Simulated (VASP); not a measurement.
## A VASP 6.6.1 single-point calculation on Na2S

INCAR

```
PREC = Accurate
SIGMA = 0.5
NELM = 120
LWAVE = .FALSE.
ISMEAR = 1
GGA = PE
EDIFF = 1E-7
NBANDS = 34
IBRION = -1
NSW = 0
ISIF = 2
LREAL = .FALSE.
LCHARG = .FALSE.
LASPH = .TRUE.
ENCUT = 520
```

KPOINTS

```
KPOINTS created by Atomic Simulation Environment
0
Gamma
8 8 8
0 0 0
```

POSCAR

```
S  Na
 1.0000000000000000
     0.0000000000000000    3.2554324508155394    3.2554324508155394
     3.2554324508155394   -0.0000000000000000    3.2554324508155394
     3.2554324508155394    3.2554324508155394   -0.0000000000000000
 S   Na
   1   2
Cartesian
 -0.0000000000000000  0.0000000000000000  0.0000000000000000
  1.6277162254077697  1.6277162254077697  1.6277162254077697
  4.8831486762233096  4.8831486762233087  4.8831486762233087
```

The recommended PBE PAW datasets give the neutral cell 20 valence electrons.

Command

```
mpirun -np 1 vasp_std
```

OSZICAR

```
N       E                     dE             d eps       ncg     rms          rms(c)
DAV:   1     0.192218010999E+03    0.19222E+03   -0.86007E+03  2028   0.614E+02
DAV:   2     0.675212652166E+01   -0.18547E+03   -0.17044E+03  2012   0.227E+02
DAV:   3    -0.104190580441E+02   -0.17171E+02   -0.16954E+02  2392   0.617E+01
DAV:   4    -0.107700171247E+02   -0.35096E+00   -0.35033E+00  2358   0.933E+00
DAV:   5    -0.107737045940E+02   -0.36875E-02   -0.36871E-02  2318   0.963E-01    0.370E+00
DAV:   6    -0.997307329052E+01    0.80063E+00   -0.68906E-01  3108   0.274E+00    0.280E+00
DAV:   7    -0.992548198417E+01    0.47591E-01   -0.19041E-01  2558   0.116E+00    0.201E+00
DAV:   8    -0.993389598534E+01   -0.84140E-02   -0.21174E-02  2200   0.584E-01    0.552E-01
DAV:   9    -0.993314542320E+01    0.75056E-03   -0.21599E-03  2702   0.203E-01    0.266E-01
DAV:  10    -0.993463699510E+01   -0.14916E-02   -0.10779E-03  2202   0.107E-01    0.210E-01
DAV:  11    -0.993463185217E+01    0.51429E-05   -0.58911E-05  2408   0.448E-02    0.227E-02
DAV:  12    -0.993465657174E+01   -0.24720E-04   -0.30241E-05  2172   0.169E-02    0.141E-02
DAV:  13    -0.993465660316E+01   -0.31416E-07   -0.18491E-06  2232   0.579E-03    0.111E-02
DAV:  14    -0.993465613982E+01    0.46334E-06   -0.45074E-07  2452   0.175E-03    0.461E-03
DAV:  15    -0.993465623196E+01   -0.92135E-07   -0.37508E-08  1950   0.552E-04
   1 F= -.99346562E+01 E0= -.99550546E+01  d E =0.611951E-01
```

Standard output (part)

```
POSCAR found type information on POSCAR S Na
 POSCAR found :  2 types and       3 ions
 LDA part: xc-table for (Slater+PW92), standard interpolation
 POSCAR, INCAR and KPOINTS ok, starting setup
 WAVECAR not read
 entering main loop
```

From OUTCAR

```
k-points           NKPTS =     29   k-points in BZ     NKDIM =     29   number of bands    NBANDS=     34

   NELECT =      20.0000    total number of electrons

   dimension x,y,z NGX =    36 NGY =   36 NGZ =   36
   dimension x,y,z NGXF=    72 NGYF=   72 NGZF=   72

  energy-cutoff  :      520.00
  volume of cell :       69.00
      direct lattice vectors                 reciprocal lattice vectors
     0.000000000  3.255432451  3.255432451    -0.153589426  0.153589426  0.153589426
     3.255432451  0.000000000  3.255432451     0.153589426 -0.153589426  0.153589426
     3.255432451  3.255432451  0.000000000     0.153589426  0.153589426 -0.153589426

 k-points in reciprocal lattice and weights: KPOINTS created by Atomic Simulation Env
   0.00000000  0.00000000  0.00000000       0.002
   0.12500000  0.00000000  0.00000000       0.016
   0.25000000  0.00000000  0.00000000       0.016
   0.37500000  0.00000000  0.00000000       0.016
   0.50000000  0.00000000  0.00000000       0.008
   0.12500000  0.12500000  0.00000000       0.012
   0.25000000  0.12500000  0.00000000       0.047
   0.37500000  0.12500000  0.00000000       0.047
   ...

 E-fermi :   0.4460

 k-point     1 :       0.0000    0.0000    0.0000
  band No.  band energies     occupation
      1     -21.9608      2.00000
      2     -21.9608      2.00000
      3     -21.9608      2.00000
      4     -21.9048      2.00000
      5     -21.9048      2.00000
      6     -21.9048      2.00000
      7      -9.9222      2.00000
      8       0.2401      1.63602
      9       0.2401      1.63602
     10       0.2401      1.63602
     11       2.7763     -0.00000
     12       8.0351     -0.00000
     13       8.0351     -0.00000
     14       8.0351     -0.00000
     15       9.6332     -0.00000
     16       9.6332     -0.00000
     17      11.5432      0.00000
     18      11.5432      0.00000
     19      11.5432      0.00000
     20      13.8205      0.00000
     21      14.6448      0.00000
     22      19.7257      0.00000
     23      19.7257      0.00000
     24      19.7257      0.00000
     25      20.0432      0.00000
     26      20.0432      0.00000
     27      20.0432      0.00000
     28      21.3756      0.00000
     29      21.3756      0.00000
     30      24.8144      0.00000
     31      24.8144      0.00000
     32      24.8144      0.00000
     33      29.2019      0.00000
     34      29.2019      0.00000

 ...

  Total        0.3235355      0.3235355      0.3235355      0.0000000      0.0000000      0.0000000
  in kB        7.5123601      7.5123601      7.5123601      0.0000000      0.0000000      0.0000000
  external PRESSURE =       7.5123601 kB  Pullay stress =       0.0000000 kB

 POSITION                                       TOTAL-FORCE (eV/Angst)
 -----------------------------------------------------------------------------------
      0.00000      0.00000      0.00000         0.000000     -0.000000     -0.000000
      1.62772      1.62772      1.62772         0.000000      0.000000      0.000000
      4.88315      4.88315      4.88315        -0.000000     -0.000000     -0.000000
 -----------------------------------------------------------------------------------
    total drift:                                0.000000      0.000000      0.000000

  FREE ENERGIE OF THE ION-ELECTRON SYSTEM (eV)
  ---------------------------------------------------
  free  energy   TOTEN  =        -9.9346562320 eV

  energy  without entropy=       -9.9958512951  energy(sigma->0) =       -9.95505459
```

It converged. Results: gap between bands v and c on the k mesh 2.54 eV; least direct gap on the k mesh 2.54 eV; pressure 0.8 GPa. Band v is the last that the valence electrons fill when counted band by band, and c is the next.

These settings aren't sound, so the numbers aren't properties of the crystal.

On sound settings PBE gives a gap of 2.53 eV on its mesh and a pressure of 0.8 GPa for the intended cell.

The run took about 54 s on one core of a shared host (Intel Xeon Platinum 8488C) and held 0.2 GiB at most.
